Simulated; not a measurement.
CuW and its competing phases

Computed with DFT PBE, scalar-relativistic, plane waves, PAW. All cells share a 420 eV cutoff and Γ-centred k meshes spaced at most about 0.3 Å⁻¹ (about 0.25 or finer for metals, 2π included). No spin polarisation.

Energies over the elements count from the elements' standard structures at the same level, with no fitted energy shifts.

Temperature and zero-point effects are left out. These runs have no spin–orbit coupling, which can matter for W.

The only competitors are the elements: no database compound of this system was among the rivals.

The candidate was reached from: ZnTe type (Fm-3m).

```
Cu W
1.0
     0.00000    2.48759    2.48759
     2.48759    0.00000    2.48759
     2.48759    2.48759    0.00000
Cu W
1 1
Direct
  0.00000 0.00000 0.00000
  0.50000 0.50000 0.50000
```

Task: Is it stable, and against what?

Result: Not stable. Its formation energy is 1.282 eV/atom. The lowest competing mixture at this composition is this:

```
phase  space group   source  share of atoms  ΔE_f (eV/atom)
   Cu            -  element          0.5000         -0.0001
    W            -  element          0.5000           0.000
```

The lowest database cell of Cu (-0.0001) lies slightly below the reference, hence the non-zero entry.

The mixture lies at 0.000 eV/atom, and the candidate lies 1.28 eV/atom above it. The candidate matches no cell in the subsets of the Crystallography Open Database and the Materials Project at hand. A phase this far over the hull is unlikely to be made. It has the rock salt type.
